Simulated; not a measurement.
## Notes on a calculation: RaAlGeH (space group P3m1, from a cell of BaAlGeH)

Level of theory: DFT, PBEsol, scalar-relativistic, no spin polarisation; plane waves to 600 eV with PAW datasets, 6×6×4 k-mesh, Gaussian smearing of 0.05 eV; PAW files: the program's generated set soft_2.

The structure was built from a prototype; whether the compound forms in it isn't claimed.

Starting cell:

```xyz
4
Lattice="4.6367 0.0000 0.0000 -2.3183 4.0155 0.0000 0.0000 0.0000 5.5664" Properties=species:S:1:pos:R:3 pbc="T T T"
Ra    0.0000    0.0000    0.0000
Al    2.3183    1.3385    3.0031
Ge    0.0000    2.6770    2.5333
H     2.3183    1.3385    4.8444
```

The first steps of the search for zero pressure:

```
run   level  k-mesh                                   kind  V (Å³/atom)  P (GPa)  gap on the mesh (eV)
  1  PBEsol   6×6×4                             fixed cell        25.91     -6.0                  0.48
  2  PBEsol   6×6×4  shape and atoms relaxed, volume fixed        25.91     -5.4                  0.57
```

(1) At which volume does PBEsol reach zero pressure?

Answer:

(1) 22.05 Å³/atom, about 14.9 % under the start.

The steps that followed:

```
run   level  k-mesh                                   kind  V (Å³/atom)  P (GPa)  E − E(final) (meV/atom)  gap on the mesh (eV)
  3  PBEsol   6×6×4  shape and atoms relaxed, volume fixed        24.98     -4.5                        –                  0.68
  4  PBEsol   6×6×4  shape and atoms relaxed, volume fixed        23.73     -3.0                        –                  0.75
  5  PBEsol   6×6×4  shape and atoms relaxed, volume fixed        22.54     -1.0                        –                  0.80
  6  PBEsol   6×6×4  shape and atoms relaxed, volume fixed        22.05      0.0                        –                  0.84
  7  PBEsol   6×6×4  shape and atoms relaxed, volume fixed        22.05      0.0                      0.0                  0.84
```

The cell is relaxed to zero pressure at this level.

The final structure (symmetry read at 0.01 Å). The structure is trigonal, space group P3m1 (No. 156). Conventional cell: a = 4.377 Å, b = 4.377 Å, c = 5.317 Å, α = 90.00°, β = 90.00°, γ = 120.00°. Ra (site symmetry 3m) has 3 H at 2.63 Å as nearest neighbours. Around Al (site symmetry 3m) lie 1 H at 1.73 Å. Ge (site symmetry 3m) is surrounded by 3 Al at 2.56 Å. H (site symmetry 3m) is surrounded by 1 Al at 1.73 Å. (Shells end 15 % past the nearest neighbour.)

```
atom  site  symmetry       x       y       z
  Ra    1a       3m.  0.0000  0.0000  0.0034
  Al    1c       3m.  0.6667  0.3333  0.5389
  Ge    1b       3m.  0.3333  0.6667  0.4587
   H    1c       3m.  0.6667  0.3333  0.8639
```

- At the final geometry the gap, band path included, is 0.77 eV.
- The equation of state gives B0 = 47 GPa and B0′ = 4.2.
- Against the elements' standard states, run alike and uncorrected, the formation energy is -0.47 eV/atom.
- The runs in the table took roughly 5 core-minutes.

Kohn–Sham gaps of semilocal functionals lie under measured ones, often by a third or more. Spin–orbit coupling, which matters for such heavy elements, is left out.

For this crystal the k-mesh misses a band edge: under PBEsol at the relaxed cell a band path gives a gap of 0.77 eV where the mesh alone gives 0.84 eV, so gaps on the mesh are upper bounds.
